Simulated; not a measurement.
**Relaxing ReSe₂ in the fluorite type**

First guess:

```yaml
crystal:
  lattice:
    - [0.00000, 2.87173, 2.87173]
    - [2.87173, 0.00000, 2.87173]
    - [2.87173, 2.87173, 0.00000]
  atoms:
    - { symbol: Re, position: [0.00000, 0.00000, 0.00000] }
    - { symbol: Se, position: [0.25000, 0.25000, 0.25000] }
    - { symbol: Se, position: [0.75000, 0.75000, 0.75000] }
```

All numbers below come from DFT, PBE, PAW with the program's default frozen-core files, scalar-relativistic.

Cell and atoms relax within the symmetry of the start on a 10×10×10 k mesh with 0.03 eV Fermi–Dirac smearing.

The start is built from a prototype, known or not as a phase of this compound; the cutoff is 420 eV.

Spin polarisation is left out, and whether a magnetic state lies lower isn't shown here.

No spin–orbit coupling, which matters for the heavy atoms here.

**Question.** What is the pressure of the first guess?

**Answer.** 37.0 GPa.

**Question.** What does it relax to?

**Answer.** a = 6.086 Å, b = 6.086 Å, c = 6.086 Å, α = 90.00°, β = 90.00°, γ = 90.00° (conventional cell), 18.78 Å³ per atom:
```
CELL_PARAMETERS angstrom
0.00000 3.04288 3.04288
3.04288 0.00000 3.04288
3.04288 3.04288 0.00000
ATOMIC_POSITIONS crystal
Re 0.00000 0.00000 0.00000
Se 0.25000 0.25000 0.25000
Se 0.75000 0.75000 0.75000
```

**Question.** How much energy does the relaxation release?

**Answer.** 294 meV/atom.

Cost: the run behind this (3 atoms in its input) needed 11 s of wall time on one thread of Intel Xeon Platinum 8559C (Emerald Rapids), with a peak memory of 0.44 GiB. Command: `dft run input.yaml --threads 1 --pin off --max-ram 3072MiB --backend cpu --events-out ev --progress --plain --runs-dir out`. The host was shared with other jobs. The program was a development build.
